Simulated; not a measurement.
Computed with DFT PBE, scalar-relativistic, plane waves, PAW, and for the lanthanide a 4f-in-core norm-conserving potential. All cells share a 690 eV cutoff and Γ-centred k meshes spaced at most about 0.3 Å⁻¹ (about 0.25 or finer for metals, 2π included). No spin polarisation.

Temperature and zero-point effects are left out.

Two forms of Tb3YPb were relaxed alike.

A.

```
CELL_PARAMETERS angstrom
5.35413 0.00000 0.00000
-2.67706 4.63681 0.00000
0.00000 0.00000 6.56730
ATOMIC_POSITIONS crystal
Tb 0.00000 0.00000 0.92770
Tb 0.33333 0.66667 0.37675
Tb 0.66667 0.33333 0.64876
Y 0.33333 0.66667 0.89618
Pb 0.66667 0.33333 0.15062
```

B.

```
CELL_PARAMETERS angstrom
4.47887 0.00000 0.00000
0.00000 4.47887 0.00000
0.00000 0.00000 8.21918
ATOMIC_POSITIONS crystal
Tb 0.00000 0.50000 0.67755
Tb 0.00000 0.00000 0.33482
Tb 0.50000 0.00000 0.67755
Y 0.50000 0.50000 0.07889
Pb 0.00000 0.00000 0.96746
```

Question: Which would you expect to be lower, and how large is the difference?

Answer: B is lower, by 32 meV/atom. A has space group P3m1 (No. 156), 32.6 Å³/atom and no gap on its mesh; B has space group P4mm (No. 99), 33.0 Å³/atom and no gap. Counting all near atoms (those within 1.25 times the shortest distance at each site; a plus sign parts nearer from farther groups; a slash parts the counts of unlike sites), A has Tb 8/3+6/11, Y 11, Pb 11 and B has Tb 1+4/6+2, Y 4+8, Pb 9. Even the lower one lies +0.04 eV/atom against the reference forms of the elements (uncorrected), so neither is stable at this level. Both come from invented guesses.

These runs have no spin–orbit coupling, which can matter for Pb. Cells relaxed within their symmetry can be saddle points.

The lanthanide is trivalent by construction, without f bands, f moments or other valences.
